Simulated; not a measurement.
input.yaml

```yaml
crystal:
  lattice:
    - [0.0, 2.2165487184, 2.2165487184]
    - [2.2165487184, 0.0, 2.2165487184]
    - [2.2165487184, 2.2165487184, 0.0]
  atoms:
    - { symbol: Li, position: [0.0, 0.0, 0.0] }
hamiltonian:
  xc: pbe
  pseudopotentials:
    kind: paw
    paw:
      Li: "pseudopotentials/Li.paw"
basis:
  ecutwfc: 420
  fft_grid_basis: typed
kpoints:
  mp_grid: { grid: [21, 21, 21], shift: [0, 0, 0] }
magnetization:
  spin_polarized: false
scf:
  occupations: { method: fermi_dirac, width: 0.1 }
output:
  stress: true
```

Terminal output

```
Engine: dft, x86_64-unknown-linux-gnu
Pseudopotentials: kind: paw
Pseudopotential: Li, paw, valence charge 3, recommended cutoff 420 eV (normal) 
Functional definition: PBE
  parameter kappa = 0.804
  parameter beta = 0.06672455060314922
  exchange = pbe_x(kappa = kappa, mu = beta*pi^2/3)
  correlation = pbe_c(beta = beta)
Crystal: 1 atoms, lattice volume = 21.780 Å³
Basis set: ecut = 420 eV, 411 PW (Γ)
Bands: 6, of which v1, the nominal top of the filled ones, is band 2 counted from 1 (1 counted from 0)
Symmetry: 48 space group operations
Space group: Fm-3m (ITA 225), of the structure as read, at distance tolerance 2.8e-5 Å
k-points: 286 of 9261
Non-local potential: Li, projectors of the file, l = 0: 3, l = 1: 2, l = 2: 1
PAW form: soft (Blöchl's): semilocal exchange-correlation on the pseudo side does not see the compensation charge
PAW one-centre angular grid: Li, 110 points (default); XC on 64 Gauss nodes
Initial density: superposition of atomic densities (neutral atoms: chi_scale 0, normalization atom), corrected by the library's trained network
Initial wavefunctions: pseudopotential atomic-orbital guess
Functional: x = pbe(κ = 0.804, μ = 0.2195149727645171), c = pbe(β = 0.06672455060314922)
SCF iter   1: F=—  HF=-204.691787 eV  |F-HF|=—  |Δ(HF+E_count)|=         —  Δρ=2.34e-4  dr2=1.31e-5  ethr=1.77e-3  ⟨swp⟩=4.1  Hψ=13167  notcnv=0
SCF iter   2: F=—  HF=-204.691787 eV  |F-HF|=—  |Δ(HF+E_count)|=   9.31e-8  Δρ=1.21e-4  dr2=3.53e-6  ethr=4.38e-7  ⟨swp⟩=1.7  Hψ=4237  notcnv=0
iter 3 did not close the SCF: its close was put off for the readings that it lacked (scf_convergence_deferred on its scf_iter line)
SCF iter   3: F=-204.691790 eV  HF=-204.691790 eV  |F-HF|=1.49e-10  |Δ(HF+E_count)|=   2.68e-6  Δρ=4.83e-6  dr2=4.48e-9  ethr=1.18e-7  ⟨swp⟩=1.6  Hψ=1882  notcnv=0
iter 4 did not close the SCF: its close was put off for the readings that it lacked (scf_convergence_deferred on its scf_iter line)
SCF iter   4: F=-204.691790 eV  HF=-204.691790 eV  |F-HF|=5.51e-11  |Δ(HF+E_count)|=  4.31e-11  Δρ=9.91e-7  dr2=1.94e-10  ethr=1.49e-10  ⟨swp⟩=2.2  Hψ=2182  notcnv=0
iter 5 did not close the SCF: its close was put off for the readings that it lacked (scf_convergence_deferred on its scf_iter line)
SCF iter   5: F=-204.691790 eV  HF=-204.691790 eV  |F-HF|=1.51e-12  |Δ(HF+E_count)|=  6.61e-11  Δρ=1.55e-7  dr2=4.45e-12  ethr=6.46e-12  ⟨swp⟩=1.6  Hψ=1881  notcnv=0
SCF iter   6: F=-204.691790 eV  HF=-204.691790 eV  |F-HF|=2.84e-14  |Δ(HF+E_count)|=  1.28e-12  Δρ=7.06e-9  dr2=5.25e-15  ethr=1.00e-12  ⟨swp⟩=1.0  Hψ=4286  notcnv=0
SCF 1 converged in 6 iterations: F = -204.691790 eV  dr2 = 5.25e-15
SCF converged after 6 iterations
Free energy (F): -204.691790 eV
Harris-Foulkes:  -204.691790 eV  (|F-HF|=2.84e-14)
Internal energy: -204.675304 eV  (E = F + TS)
E sigma→0 (E₀):  -204.683547 eV
Entropy (-TS):   -0.016485 eV (-16.485 meV/atom)
Fermi energy:    0.786449 eV
--- Per-component energies (eV) ---
  E_band       = -92.197605
  E_kinetic    = 20.971083
  E_local      = -134.348903  (includes V_loc(G=0)·N_el)
  E_nonlocal   = -33.275972
  E_hartree    = 39.952454
  E_xc         = -9.954831
  E_vxc        = -12.810558  (∫ρ·V_xc dr)
  E_paw        = -21.002419  (= ΣΔE_a)
  E_vpaw       = -12.638188  (= ΣTr[D̂ρ^β])
  E_aug_tail   = 0.000025  (compensation charges beyond the density's cutoff)
  E_ewald      = -67.016742
  E_smearing   = -0.016485  (= −TS)
  E_closure    = 0.000000  (closes the sum)
  Σ components = -204.691790   (vs F -204.691790, Δ=0.00e0)
--- Stress (GPa, compression-positive) ---
       -0.896738      -0.000000       0.000000
       -0.000000      -0.896738       0.000000
        0.000000       0.000000      -0.896738
  P = ⅓ Tr σ = -0.8967 GPa (-8.967 kbar)
```

Run time: the PBE equation of state behind this took 3.7 s of wall time on one thread (processor not recorded). The program was a development build.
